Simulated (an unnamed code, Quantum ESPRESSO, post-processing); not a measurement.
# honeycomb SnTe, layer by layer, part 5 of 8

What does each added layer of honeycomb SnTe bring in screening, and what does it do to the gap?

Quantum ESPRESSO 7.5; plane-wave DFT, PBE, GBRV ultrasoft pseudopotentials; geometry by the unnamed code with PAW datasets.

So far. Step 7 (Bands along a path, 1 layer: no field): Along this path the valence top lies at Γ and the conduction bottom between Γ and M. Step 13 (Potential by pp.x, 2 layers): The slope in the vacuum is 0.100 eV/Å for an applied 0.10 V/Å, as it should be.

### Step 14. Band structure, 2 layers: no field

Input file n2.f0.bands.in:

```
&control
  prefix = 'n2.f0.bands'
  outdir = './out'
  pseudo_dir = './pseudo'
  calculation = 'bands'
  tefield = .true.
  dipfield = .true.
/
&system
  ibrav = 0
  nat = 4
  ntyp = 2
  ecutwfc = 40
  ecutrho = 200
  occupations = 'smearing'
  smearing = 'fd'
  degauss = 0.004
  edir = 3
  emaxpos = 0.97
  eopreg = 0.04
  eamp = 0.0
  nbnd = 24
/
&electrons
  conv_thr = 1e-07
  mixing_beta = 0.4
  electron_maxstep = 120
  mixing_mode = 'local-TF'
/
ATOMIC_SPECIES
  Te  127.6000  te_pbe_v1.uspp.F.UPF
  Sn  118.7100  sn_pbe_v1.4.uspp.F.UPF
CELL_PARAMETERS angstrom
  4.12600449508186 0.00000000000000 0.00000000000000
  -2.06300224754093 3.57322470886967 -0.00000000000000
  0.00000000000000 -0.00000000000000 23.68000000000000
ATOMIC_POSITIONS crystal
  Te  0.666666666667 0.333333333333 0.343153241218
  Sn  0.333333333333 0.666666666667 0.415171786732
  Te  0.333333333333 0.666666666667 0.584720922036
  Sn  0.666666666667 0.333333333333 0.656954050014
K_POINTS crystal_b
4
  0.0000000000 0.0000000000 0.0000000000 12
  0.5000000000 0.0000000000 0.0000000000 12
  0.3333333333 0.3333333333 0.0000000000 12
  0.0000000000 0.0000000000 0.0000000000 1
```

Command:

```console
> cp -r out/n2.f0.save out/n2.f0.bands.save
> cp out/n2.f0.xml out/n2.f0.bands.xml
> OMP_NUM_THREADS=1 mpirun -n 4 pw.x -nk 4 -in n2.f0.bands.in > n2.f0.bands.out
```

The program printed:

```text
[banner, memory and clock lines left out]
Program PWSCF v.7.5 starts

          URL

     Presently no symmetry can be used with electric field

     Atomic positions and unit cell read from directory:
     ./out/n2.f0.bands.save/

     G-vector sticks info

     bravais-lattice index     =            0
     lattice parameter (alat)  =       7.7970  a.u.
     unit-cell volume          =    2355.9622 (a.u.)^3
     number of atoms/cell      =            4
     number of atomic types    =            2
     number of electrons       =        40.00
     number of Kohn-Sham states=           24
     kinetic-energy cutoff     =      40.0000  Ry
     charge density cutoff     =     200.0000  Ry
     Exchange-correlation=  SLA  PW   PBX  PBC
                           (   1   4   3   4   0   0   0)

     celldm(1)=   7.797018  celldm(2)=   0.000000  celldm(3)=   0.000000
     celldm(4)=   0.000000  celldm(5)=   0.000000  celldm(6)=   0.000000

     crystal axes: (cart. coord. in units of alat)
               a(1) = (   1.000000   0.000000   0.000000 )
               a(2) = (  -0.500000   0.866025  -0.000000 )
               a(3) = (   0.000000  -0.000000   5.739208 )

     reciprocal axes: (cart. coord. in units 2 pi/alat)
               b(1) = (  1.000000  0.577350  0.000000 )
               b(2) = ( -0.000000  1.154701  0.000000 )
               b(3) = ( -0.000000  0.000000  0.174240 )

     PseudoPot. # 1 for Te read from file:
     ./pseudo/te_pbe_v1.uspp.F.UPF
     Pseudo is Ultrasoft + core correction, Zval =  6.0
     Generated by new atomic code, or converted to UPF format
     Using radial grid of  891 points,  5 beta functions with:
                l(1) =   0
                l(2) =   0
                l(3) =   1
                l(4) =   1
                l(5) =   2
     Q(r) pseudized with  6 coefficients,  rinner =    1.800   1.800   1.800
                                                       1.800   1.800

     PseudoPot. # 2 for Sn read from file:
     ./pseudo/sn_pbe_v1.4.uspp.F.UPF
     Pseudo is Ultrasoft + core correction, Zval = 14.0
     Generated by new atomic code, or converted to UPF format
     Using radial grid of  891 points,  6 beta functions with:
                l(1) =   0
                l(2) =   0
                l(3) =   1
                l(4) =   1
                l(5) =   2
                l(6) =   2
     Q(r) pseudized with  8 coefficients,  rinner =    1.350   1.350   1.350
                                                       1.350   1.350

     atomic species   valence    mass     pseudopotential
     Te                6.00   127.60000     Te( 1.00)
     Sn               14.00   118.71000     Sn( 1.00)

     No symmetry found

   Cartesian axes

     site n.     atom                  positions (alat units)
         1        Te     tau(   1) = (   0.5000000   0.2886751   1.9694280  )
         2        Sn     tau(   2) = (  -0.0000000   0.5773503   2.3827574  )
         3        Te     tau(   3) = (  -0.0000000   0.5773503   3.3558353  )
         4        Sn     tau(   4) = (   0.5000000   0.2886751   3.7703963  )

     number of k points=    37  Fermi-Dirac smearing, width (Ry)=  0.0040
                       cart. coord. in units 2pi/alat
        k(    1) = (   0.0000000   0.0000000   0.0000000), wk =   0.0540541
        k(    2) = (   0.0416667   0.0240563   0.0000000), wk =   0.0540541
        k(    3) = (   0.0833333   0.0481125   0.0000000), wk =   0.0540541
        k(    4) = (   0.1250000   0.0721688   0.0000000), wk =   0.0540541
        k(    5) = (   0.1666667   0.0962250   0.0000000), wk =   0.0540541
        k(    6) = (   0.2083333   0.1202813   0.0000000), wk =   0.0540541
        k(    7) = (   0.2500000   0.1443376   0.0000000), wk =   0.0540541
        k(    8) = (   0.2916667   0.1683938   0.0000000), wk =   0.0540541
        k(    9) = (   0.3333333   0.1924501   0.0000000), wk =   0.0540541
        k(   10) = (   0.3750000   0.2165064   0.0000000), wk =   0.0540541
        k(   11) = (   0.4166667   0.2405626   0.0000000), wk =   0.0540541
        k(   12) = (   0.4583333   0.2646189   0.0000000), wk =   0.0540541
        k(   13) = (   0.5000000   0.2886751   0.0000000), wk =   0.0540541
        k(   14) = (   0.4861111   0.3127314   0.0000000), wk =   0.0540541
        k(   15) = (   0.4722222   0.3367877   0.0000000), wk =   0.0540541
        k(   16) = (   0.4583333   0.3608439   0.0000000), wk =   0.0540541
        k(   17) = (   0.4444444   0.3849002   0.0000000), wk =   0.0540541
        k(   18) = (   0.4305556   0.4089564   0.0000000), wk =   0.0540541
        k(   19) = (   0.4166667   0.4330127   0.0000000), wk =   0.0540541
        k(   20) = (   0.4027778   0.4570690   0.0000000), wk =   0.0540541
        k(   21) = (   0.3888889   0.4811252   0.0000000), wk =   0.0540541
        k(   22) = (   0.3750000   0.5051815   0.0000000), wk =   0.0540541
        k(   23) = (   0.3611111   0.5292377   0.0000000), wk =   0.0540541
        k(   24) = (   0.3472222   0.5532940   0.0000000), wk =   0.0540541
        k(   25) = (   0.3333333   0.5773503   0.0000000), wk =   0.0540541
        k(   26) = (   0.3055556   0.5292377   0.0000000), wk =   0.0540541
        k(   27) = (   0.2777778   0.4811252   0.0000000), wk =   0.0540541
        k(   28) = (   0.2500000   0.4330127   0.0000000), wk =   0.0540541
        k(   29) = (   0.2222222   0.3849002   0.0000000), wk =   0.0540541
        k(   30) = (   0.1944444   0.3367877   0.0000000), wk =   0.0540541
        k(   31) = (   0.1666667   0.2886751   0.0000000), wk =   0.0540541
        k(   32) = (   0.1388889   0.2405626   0.0000000), wk =   0.0540541
        k(   33) = (   0.1111111   0.1924501   0.0000000), wk =   0.0540541
        k(   34) = (   0.0833333   0.1443376   0.0000000), wk =   0.0540541
        k(   35) = (   0.0555556   0.0962250   0.0000000), wk =   0.0540541
        k(   36) = (   0.0277778   0.0481125   0.0000000), wk =   0.0540541
        k(   37) = (   0.0000000   0.0000000   0.0000000), wk =   0.0540541

     Dense  grid:   112683 G-vectors     FFT dimensions: (  36,  36, 216)

     Smooth grid:    80581 G-vectors     FFT dimensions: (  32,  32, 192)

     The potential is recalculated from file :
     ./out/n2.f0.bands.save/charge-density

     negative rho (up, down):  5.435E-05 0.000E+00

     Adding external electric field

     Computed dipole along edir(3) :
        Dipole                0.1515 Ry au,          0.3852 Debye
        Dipole field          0.0008 Ry au,

        Potential amp.       -0.0694 Ry
        Total length         42.9588 bohr

     Starting wfcs are   26 randomized atomic wfcs

     Band Structure Calculation
[...]
-21.7283 -21.7054 -21.6784 -21.6693 -21.6444 -21.2551 -21.2319 -21.2058
   -21.1967 -21.1719 -11.3494 -10.8549  -7.0458  -6.5683  -3.7551  -3.1685
    -2.1085  -1.8623  -1.6242  -1.1182   0.7075   1.4152   2.2076   2.9986

          k = 0.4167 0.2406 0.0000 ( 10058 PWs)   bands (ev):

   -21.7290 -21.7038 -21.6793 -21.6695 -21.6434 -21.2557 -21.2304 -21.2067
   -21.1969 -21.1709 -11.2208 -10.7253  -7.1845  -6.7136  -3.7398  -3.1446
    -2.1848  -2.0335  -1.7007  -1.3176   0.7940   1.4427   2.0217   2.8345

          k = 0.4583 0.2646 0.0000 ( 10094 PWs)   bands (ev):

   -21.7294 -21.7028 -21.6799 -21.6696 -21.6428 -21.2562 -21.2294 -21.2073
   -21.1970 -21.1703 -11.1335 -10.6372  -7.2858  -6.8184  -3.6992  -3.1007
    -2.2314  -2.1687  -1.7474  -1.4661   0.9011   1.4371   1.9071   2.7233

          k = 0.5000 0.2887 0.0000 ( 10102 PWs)   bands (ev):

   -21.7296 -21.7025 -21.6801 -21.6696 -21.6426 -21.2563 -21.2291 -21.2075
   -21.1970 -21.1700 -11.1024 -10.6058  -7.3230  -6.8567  -3.6785  -3.0795
    -2.2471  -2.2209  -1.7631  -1.5222   0.9561   1.4168   1.8743   2.6833

          k = 0.4861 0.3127 0.0000 ( 10074 PWs)   bands (ev):

   -21.7295 -21.7026 -21.6801 -21.6697 -21.6426 -21.2562 -21.2292 -21.2075
   -21.1970 -21.1700 -11.0996 -10.6030  -7.3218  -6.8556  -3.6771  -3.0801
    -2.3177  -2.1788  -1.8045  -1.5090   0.9846   1.4366   1.9032   2.6793

          k = 0.4722 0.3368 0.0000 ( 10058 PWs)   bands (ev):

   -21.7291 -21.7029 -21.6799 -21.6698 -21.6426 -21.2558 -21.2294 -21.2073
   -21.1972 -21.1700 -11.0914 -10.5948  -7.3185  -6.8525  -3.6736  -3.0830
    -2.4303  -2.1456  -1.9063  -1.4846   1.0558   1.4917   1.9890   2.6611

          k = 0.4583 0.3608 0.0000 ( 10074 PWs)   bands (ev):

   -21.7285 -21.7033 -21.6797 -21.6701 -21.6426 -21.2552 -21.2299 -21.2071
   -21.1975 -21.1700 -11.0781 -10.5814  -7.3134  -6.8478  -3.6704  -3.0921
    -2.5656  -2.1281  -2.0323  -1.4626   1.1331   1.5757   2.1223   2.6123

          k = 0.4444 0.3849 0.0000 ( 10082 PWs)   bands (ev):

   -21.7277 -21.7040 -21.6795 -21.6705 -21.6425 -21.2544 -21.2306 -21.2068
   -21.1979 -21.1700 -11.0603 -10.5634  -7.3072  -6.8421  -3.6720  -3.1139
    -2.7066  -2.1915  -2.0875  -1.4455   1.1791   1.6743   2.2759   2.5323

          k = 0.4306 0.4090 0.0000 ( 10082 PWs)   bands (ev):

   -21.7267 -21.7048 -21.6791 -21.6709 -21.6425 -21.2534 -21.2314 -21.2065
   -21.1983 -21.1699 -11.0387 -10.5416  -7.3007  -6.8363  -3.6858  -3.1556
    -2.8347  -2.3055  -2.0772  -1.4333   1.1795   1.7474   2.4086   2.4610

          k = 0.4167 0.4330 0.0000 ( 10100 PWs)   bands (ev):

   -21.7256 -21.7056 -21.6787 -21.6715 -21.6424 -21.2523 -21.2322 -21.2061
   -21.1989 -21.1699 -11.0143 -10.5170  -7.2949  -6.8313  -3.7211  -3.2175
    -2.9367  -2.3880  -2.0654  -1.4267   1.1386   1.7564   2.3819   2.5505

          k = 0.4028 0.4571 0.0000 ( 10110 PWs)   bands (ev):

   -21.7245 -21.7066 -21.6782 -21.6721 -21.6424 -21.2512 -21.2332 -21.2056
   -21.1994 -21.1698 -10.9885 -10.4909  -7.2907  -6.8280  -3.7815  -3.2920
    -3.0054  -2.4299  -2.0565  -1.4267   1.0675   1.7060   2.3512   2.6505

          k = 0.3889 0.4811 0.0000 ( 10096 PWs)   bands (ev):

   -21.7233 -21.7075 -21.6777 -21.6727 -21.6423 -21.2501 -21.2341 -21.2051
   -21.2000 -21.1698 -10.9628 -10.4650  -7.2888  -6.8270  -3.8588  -3.3729
    -3.0366  -2.4390  -2.0516  -1.4343   0.9816   1.6266   2.3485   2.7196

          k = 0.3750 0.5052 0.0000 ( 10110 PWs)   bands (ev):

   -21.7223 -21.7083 -21.6772 -21.6733 -21.6423 -21.2490 -21.2349 -21.2046
   -21.2007 -21.1697 -10.9391 -10.4410  -7.2895  -6.8285  -3.9367  -3.4514
    -3.0367  -2.4285  -2.0507  -1.4494   0.8970   1.5445   2.3698   2.7556

          k = 0.3611 0.5292 0.0000 ( 10098 PWs)   bands (ev):

   -21.7214 -21.7090 -21.6768 -21.6739 -21.6422 -21.2482 -21.2356 -21.2041
   -21.2013 -21.1697 -10.9194 -10.4211  -7.2922  -6.8320  -4.0012  -3.5160
    -3.0201  -2.4109  -2.0523  -1.4699   0.8275   1.4767   2.4071   2.7631

          k = 0.3472 0.5533 0.0000 ( 10078 PWs)   bands (ev):

   -21.7209 -21.7094 -21.6763 -21.6744 -21.6422 -21.2477 -21.2360 -21.2037
   -21.2018 -21.1696 -10.9059 -10.4076  -7.2955  -6.8358  -4.0430  -3.5578
    -3.0009  -2.3962  -2.0543  -1.4896   0.7824   1.4331   2.4478   2.7509

          k = 0.3333 0.5774 0.0000 ( 10080 PWs)   bands (ev):

   -21.7207 -21.7096 -21.6761 -21.6746 -21.6421 -21.2475 -21.2362 -21.2035
   -21.2020 -21.1696 -10.9010 -10.4026  -7.2972  -6.8377  -4.0575  -3.5723
    -2.9920  -2.3905  -2.0552  -1.4987   0.7669   1.4182   2.4688   2.7396

          k = 0.3056 0.5292 0.0000 ( 10088 PWs)   bands (ev):

   -21.7213 -21.7092 -21.6766 -21.6740 -21.6422 -21.2481 -21.2358 -21.2040
   -21.2014 -21.1697 -10.9243 -10.4262  -7.2843  -6.8239  -3.9993  -3.5142
    -3.0402  -2.4237  -2.0396  -1.4470   0.8278   1.4740   2.3651   2.8089

          k = 0.2778 0.4811 0.0000 ( 10086 PWs)   bands (ev):

   -21.7225 -21.7085 -21.6772 -21.6729 -21.6426 -21.2492 -21.2351 -21.2046
   -21.2003 -21.1700 -10.9999 -10.5025  -7.2324  -6.7693  -3.8323  -3.3485
    -3.1713  -2.5441  -1.9501  -1.2995   0.9947   1.6106   2.1723   2.9138

          k = 0.2500 0.4330 0.0000 ( 10078 PWs)   bands (ev):

   -21.7236 -21.7082 -21.6774 -21.6719 -21.6432 -21.2504 -21.2348 -21.2048
   -21.1993 -21.1707 -11.1264 -10.6302  -7.1341  -6.6660  -3.5752  -3.3282
    -3.0881  -2.7050  -1.8025  -1.1033   1.2272   1.7007   2.1048   2.8489

          k = 0.2222 0.3849 0.0000 ( 10074 PWs)   bands (ev):

   -21.7245 -21.7086 -21.6771 -21.6710 -21.6443 -21.2512 -21.2352 -21.2044
   -21.1984 -21.1717 -11.2920 -10.7971  -7.0030  -6.5268  -3.4406  -3.2463
    -2.8373  -2.7573  -1.6533  -0.9007   1.4199   1.6941   2.2830   2.6877

          k = 0.1944 0.3368 0.0000 ( 10070 PWs)   bands (ev):

   -21.7249 -21.7097 -21.6762 -21.6702 -21.6457 -21.2516 -21.2363 -21.2036
   -21.1976 -21.1731 -11.4790 -10.9854  -6.8685  -6.3795  -3.4584  -2.8867
    -2.8590  -2.3857  -1.5420  -0.7221   1.4215   1.8486   2.4467   2.7066

          k = 0.1667 0.2887 0.0000 ( 10044 PWs)   bands (ev):

   -21.7249 -21.7116 -21.6749 -21.6694 -21.6474 -21.2515 -21.2381 -21.2023
   -21.1968 -21.1748 -11.6701 -11.1777  -6.7631  -6.2555  -3.3495  -2.7894
    -2.4702  -1.9863  -1.4873  -0.5890   1.4188   1.9650   2.5558   2.9043

          k = 0.1389 0.2406 0.0000 ( 10044 PWs)   bands (ev):

   -21.7245 -21.7138 -21.6733 -21.6688 -21.6492 -21.2512 -21.2404 -21.2007
   -21.1962 -21.1766 -11.8508 -11.3595  -6.7056  -6.1756  -3.1014  -2.5600
    -2.0723  -1.5972  -1.4771  -0.5114   1.4805   2.0281   2.6516   3.0391

          k = 0.1111 0.1925 0.0000 ( 10044 PWs)   bands (ev):

   -21.7240 -21.7163 -21.6716 -21.6683 -21.6509 -21.2506 -21.2429 -21.1990
   -21.1957 -21.1784 -12.0105 -11.5199  -6.6927  -6.1414  -2.7295  -2.1976
    -1.7115  -1.5231  -1.2115  -0.4845   1.5952   2.1050   2.6388   3.0157

          k = 0.0833 0.1443 0.0000 ( 10054 PWs)   bands (ev):

   -21.7234 -21.7187 -21.6699 -21.6679 -21.6524 -21.2500 -21.2453 -21.1973
   -21.1953 -21.1799 -12.1414 -11.6513  -6.7076  -6.1394  -2.2790  -1.7372
    -1.5722  -1.3891  -0.9084  -0.4913   1.6944   2.1693   2.6213   2.9414

          k = 0.0556 0.0962 0.0000 ( 10049 PWs)   bands (ev):

   -21.7229 -21.7206 -21.6686 -21.6676 -21.6536 -21.2495 -21.2472 -21.1960
   -21.1950 -21.1811 -12.2381 -11.7485  -6.7317  -6.1522  -1.8836  -1.5016
    -1.2372  -1.1735  -0.6872  -0.5117   1.5985   2.1914   2.6175   2.8815

          k = 0.0278 0.0481 0.0000 ( 10047 PWs)   bands (ev):

   -21.7225 -21.7219 -21.6677 -21.6674 -21.6544 -21.2491 -21.2485 -21.1951
   -21.1948 -21.1819 -12.2974 -11.8080  -6.7515  -6.1654  -1.7809  -1.1860
    -1.0448  -0.8011  -0.5565  -0.5262   1.3213   2.0325   2.6800   2.7813

          k = 0.0000 0.0000 0.0000 ( 10069 PWs)   bands (ev):

   -21.7224 -21.7224 -21.6674 -21.6674 -21.6546 -21.2490 -21.2490 -21.1948
   -21.1948 -21.1821 -12.3174 -11.8281  -6.7589  -6.1708  -1.7754  -1.0024
    -1.0024  -0.6272  -0.5137  -0.5137   1.1608   1.8998   2.7451   2.7451

     XML data file, pseudopotentials, collected wavefunctions

```

Numbers from this step:

* dipole along the normal: 0.08020 e·Å
* valence top, on the run's zero: -0.4845 eV
* conduction bottom, on the run's zero: 0.6854 eV
* gap by band count: 1.170 eV

Band numbers count within the set of bands kept for display. The electronic bands at the labelled points (eV, zero at the highest filled level of the SCF mesh; v1 is the highest filled band, c1 the lowest empty one):

| point | v4 | v3 | v2 | v1 | c1 | c2 | c3 | c4 |
| --- | --- | --- | --- | --- | --- | --- | --- | --- |
| Γ | -0.50 | -0.13 | -0.01 | -0.01 | 1.66 | 2.40 | 3.25 | 3.25 |
| halfway | -1.23 | -1.04 | -0.74 | -0.09 | 1.41 | 2.05 | 3.29 | 3.61 |
| M | -1.75 | -1.72 | -1.26 | -1.02 | 1.46 | 1.92 | 2.37 | 3.18 |
| halfway | -2.44 | -1.89 | -1.57 | -0.93 | 1.64 | 2.26 | 2.88 | 3.05 |
| K | -2.49 | -1.89 | -1.55 | -1.00 | 1.27 | 1.92 | 2.97 | 3.24 |
| halfway | -1.97 | -1.49 | -0.99 | -0.09 | 1.92 | 2.47 | 3.06 | 3.40 |
| Γ | -0.50 | -0.13 | -0.01 | -0.01 | 1.66 | 2.40 | 3.25 | 3.25 |

Along this path the valence top lies between K and Γ and the conduction bottom between Γ and M.

### Step 15. Polarisability from the dipole between 0 and 0.1 V/A, 2 layers

Numbers from this step:

* change of slope in the vacuum: 0.09994 eV/Å
* polarisability a cell: 10.94 Å³
* sheet polarisability 4πα/A: 9.327 Å

The change of the potential energy, second field less first by z:

| z (Å) | change of the potential energy, second field less first (eV) |
| --- | --- |
| 0 | -0.365 |
| 1 | -0.624 |
| 2 | -0.524 |
| 3 | -0.424 |
| 4 | -0.324 |
| 5 | -0.225 |
| 6 | -0.132 |
| 7 | -0.0650 |
| 8 | -0.0453 |
| 9 | -0.0461 |
| 10 | -0.0461 |
| 11 | -0.0341 |
| 12 | 0.00790 |
| 13 | 0.0447 |
| 14 | 0.0513 |
| 15 | 0.0487 |
| 16 | 0.0513 |
| 17 | 0.0773 |
| 18 | 0.150 |
| 19 | 0.245 |
| 20 | 0.344 |
| 21 | 0.444 |
| 22 | 0.544 |
| 23 | 0.580 |

(Continued in part 6 of 8.)

[Logs are printed without paths, hosts, clocks, repeated set-up lines and the standing remarks that a program may print on its own settings, such as how far it seeks lower states.]

[Hosts, paths, dates, database ids (printed as entryN), source tags and the programs' standing remarks are cut or masked in the printed files.]

[Maps of the electrostatic potential energy from the unnamed code leave out the sawtooth potential of an applied field or a dipole correction, so their vacuum need not be flat; planar profiles and work functions include it.]
